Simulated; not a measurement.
# RbReO4, a known structure type with other elements, at an estimated volume

```
Rb Re O
1.0
     0.00000    5.91318    0.00000
     5.91318    0.00000    0.00000
     2.95659    2.95659   -6.61480
Rb Re O
2 2 8
Direct
  0.12500 0.37500 0.25000
  0.87500 0.62500 0.75000
  0.37500 0.12500 0.75000
  0.62500 0.87500 0.25000
  0.41430 0.26890 0.90520
  0.76890 0.68050 0.40520
  0.18050 0.82590 0.90520
  0.32590 0.91430 0.40520
  0.58570 0.73110 0.09480
  0.23110 0.31950 0.59480
  0.81950 0.17410 0.09480
  0.67410 0.08570 0.59480
```

Single point with r2SCAN, no spin polarisation. Cutoff 500 eV, PAW datasets, 5×5×5 Γ-centred k mesh, fermi-dirac filling (width 0.1 eV).

- Electronic structure: The gap is 3.97 eV, indirect (the least direct gap found is 3.97 eV).
- Band edges: Within 0.7 eV of the edges, the states project mainly on O p (98 %) below the gap and on Re d (49 %) and O p (47 %) above it.
- Charges: Bader charges in e: Rb +0.91, Re +2.81, O -0.93. In the mean Re gives up most and O takes most.
- Stress: The pressure is -11.3 GPa (compression positive), so with the atoms held at these fractions the cell would first shrink; the forces are large, so a full relaxation may end otherwise.

Origin: a known structure type with other elements, at an estimated volume, so it need not be a known compound. Caveats: no spin-orbit coupling, which can shift this gap by tenths of an eV; atoms or cell far from equilibrium.

The run behind this (12 atoms in its input) took 3.9 min on one thread (processor not recorded). The program was a development build.
